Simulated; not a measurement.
Computed with DFT PBE, scalar-relativistic, plane waves, PAW. Settings: cutoff 420 eV, Γ-centred meshes spaced at most about 0.3 Å⁻¹, and about 0.25 Å⁻¹ or finer for metals (2π included), Gaussian smearing. No spin polarisation in the final relaxations.

Temperature and zero-point effects are left out. All come from trial cells, and lower structures may exist.

Question: These unrelaxed guesses for Cd₂HgO₃ are each relaxed within their symmetry. Order them by the energy at which they end, lowest first.
A.

```
CELL_PARAMETERS angstrom
3.18416 -1.83838 0.00000
3.18416 1.83838 0.00000
0.00000 0.00000 8.73148
ATOMIC_POSITIONS crystal
Cd 0.00000 0.23467 0.66667
Cd 0.76533 0.00000 0.33333
Hg 0.23467 0.76533 0.00000
O 0.55507 0.44493 0.50000
O 0.00000 0.55507 0.16667
O 0.44493 0.00000 0.83333
```

B.

```
CELL_PARAMETERS angstrom
3.63898 0.00000 0.00000
-1.81949 3.15145 0.00000
0.00000 0.00000 8.91366
ATOMIC_POSITIONS crystal
Cd 0.66667 0.33333 0.83333
Cd 0.33333 0.66667 0.16667
Hg 0.00000 0.00000 0.50000
O 0.33333 0.66667 0.66667
O 0.66667 0.33333 0.33333
O 0.00000 0.00000 0.00000
```

Answer: A (ends in C2/m, 0 meV/atom), B (ends in P-3m1, 89 meV/atom).

These runs have no spin–orbit coupling, which can matter for Hg. Cells relaxed within their symmetry can be saddle points. Some candidate types were left out of the draw beforehand, so a known form may be missing.

Cost: of two of the runs behind this (PBE cell relaxation; inputs of 6 atoms), the shorter took 91 s of wall time and the longer 7.4 min, on one thread of Intel Xeon at 2.5 GHz (Skylake/Cascade Lake). Launch command: `dft run input.yaml --threads 1 --pin off --max-ram 2560MiB --backend cpu --events-out ev --progress --plain --runs-dir out`. The hosts were shared with other jobs. The program was a development build.
